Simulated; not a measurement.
Theory: DFT PBE, scalar-relativistic, plane waves, PAW. Several structures of SiSn5 were relaxed, and the powder pattern of one of them was computed from 10° to 70° in 2θ (λ = 1.5406 Å; lines under 1 % are left out).

Cu Kα1 powder pattern (kinematic, no thermal factors).
| 2θ (°) | relative intensity |
| --- | --- |
| 17.53 | 30 |
| 20.27 | 6 |
| 28.81 | 14 |
| 33.92 | 100 |
| 35.48 | 57 |
| 41.20 | 13 |
| 45.09 | 8 |
| 46.33 | 3 |
| 51.05 | 5 |
| 54.40 | 34 |
| 59.68 | 30 |
| 62.72 | 6 |
| 63.71 | 1 |
| 67.61 | 2 |

**Question.** Which structure gives it?
A.

Space group P-6m2 (No. 187). a = 3.367 Å, b = 3.367 Å, c = 15.843 Å, α = 90.00°, β = 90.00°, γ = 120.00°
```
atom  site  symmetry       x       y       z
  Si    1a      -6m2  0.0000  0.0000  0.0000
  Sn    2i       3m. 0.6667  0.3333  0.8570
  Sn    2g       3m. 0.0000  0.0000  0.6761
  Sn    1f      -6m2  0.6667  0.3333  0.5000
```

B.

Space group R-3m:H (No. 166). a = 6.728 Å, b = 6.728 Å, c = 12.385 Å, α = 90.00°, β = 90.00°, γ = 120.00°
```
atom  site  symmetry       x       y       z
  Si    3b       -3m  0.3333  0.6667  0.1667
  Sn    9e      .2/m  0.1667  0.3333  0.3333
  Sn    6c        3m  0.3333  0.6667  0.7912
```

C.

Space group I-4m2 (No. 119). a = 5.744 Å, b = 5.744 Å, c = 9.593 Å, α = 90.00°, β = 90.00°, γ = 90.00°
```tsv
atom	site	symmetry	x	y	z
Si	2a	-4m2	0.0000	0.0000	0.0000
Sn	4f	2mm.	0.5000	0.0000	0.4282
Sn	4e	2mm.	0.0000	0.0000	0.3146
Sn	2c	-4m2	0.0000	0.5000	0.2500
```

D.

Space group F-43m (No. 216). a = 8.757 Å, b = 8.757 Å, c = 8.757 Å, α = 90.00°, β = 90.00°, γ = 90.00°
| atom | site | symmetry | x | y | z |
| --- | --- | --- | --- | --- | --- |
| Si | 4a | -43m | 0.0000 | 0.0000 | 0.0000 |
| Sn | 4c | -43m | 0.2500 | 0.2500 | 0.2500 |
| Sn | 16e | .3m | 0.6253 | 0.1253 | 0.1253 |

**Answer.** D. Its strongest line, at 2θ = 33.92°, has d = λ/(2 sin θ) = 2.640 Å and is the (3 1 1) reflection of the conventional F-43m cell with a = 8.757 Å. The others have their strongest lines at 35.1° (A); 31.5° (B); 31.1° (C).

The cells needn't be stable.
